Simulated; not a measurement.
# Structure search: one CdCo₂Se₃ candidate

These are results of DFT PBE, scalar-relativistic, plane waves, PAW, not measurements. Cutoff 420 eV, Gaussian smearing, Γ-centred meshes. Cell and atoms relax first on a coarse mesh, the cell is then made exact in the group found at 0.06 to 0.08 Å, and last on a converged mesh; the steps can't lower the symmetry of their start. Collinear spin, starting moments Co 3.0 (×2) μB.

The guess for CdCo₂Se₃ was made by a generator: species swapped into a database cell of TbB2Ir3 (P6/mmm, No. 191), with Cd on the Tb sites, Co on the B sites and Se on the Ir sites. The dimensions are guesses.

```xyz
6
Lattice="6.2812 0.0000 0.0000 -3.1406 5.4397 0.0000 0.0000 0.0000 3.6395" Properties=species:S:1:pos:R:3 pbc="T T T"
Cd    0.0000    0.0000    1.8198
Co    3.1406    1.8132    1.8198
Co    0.0000    3.6265    1.8198
Se   -1.5703    2.7198    0.0000
Se    1.5703    2.7198    0.0000
Se    3.1406    0.0000    0.0000
```

The zero of energy is the elements' standard structures at the same level; no fitted shifts are applied.

**Question.** Describe the relaxed structure.

**Answer.** The symmetry stays P6/mmm (No. 191). The volume per atom shrinks by 5.7 %, from 20.7 to 19.6 Å³. The shortest distance goes from 2.57 Å (Co–Se) to 2.45 Å (Co–Se). The ratio c/a of the conventional cell changes by a factor of 0.74. Conventional cell: a = 6.806 Å, c = 2.924 Å. Around Cd lie 2 Cd at 2.92 Å; around Co lie 6 Se at 2.45 Å and 2 Co at 2.92 Å; Se has 4 Co at 2.45 Å.

Space group P6/mmm (No. 191). a = 6.806 Å, b = 6.806 Å, c = 2.924 Å, α = 90.00°, β = 90.00°, γ = 120.00°
| atom | site | symmetry | x | y | z |
| --- | --- | --- | --- | --- | --- |
| Cd | 1b | 6/mmm | 0.0000 | 0.0000 | 0.5000 |
| Co | 2d | -6m2 | 0.6667 | 0.3333 | 0.5000 |
| Se | 3f | mmm | 0.0000 | 0.5000 | 0.0000 |

**Question.** How does it come out in energy, and is it a metal?

**Answer.** The formation energy is +0.17 eV/atom, the gap on the 6×6×12 mesh of the 6-atom cell is 0 eV (a metal) and the net moment per atom is 0.00 μB. The moment by site is all under 0.1 μB.

The separate elements lie lower, so it is unstable against them.

The last run used collinear spin and Gaussian smearing of 0.10 eV. No Hubbard U is applied to the 3d shell of Co. The reference form of Se is held partly by dispersion forces, which this level lacks. A structure relaxed within its symmetry needn't be a true minimum. Another cell of the same search, in I4/mmm, lies 200 meV/atom lower, so this cell isn't the stable form at this level. Site moments count only spheres around the atoms; the net moment includes the space between them.

Cost: 3 of the runs behind this (PBE cell relaxation; inputs of 6 atoms) took 87 s to 14 min of wall time each, on one thread of Arm Neoverse V1. Launch command: `dft run input.yaml --threads 1 --pin off --max-ram 2560MiB --backend cpu --events-out ev --progress --plain --runs-dir out`. The hosts were shared, and the program was a development build.
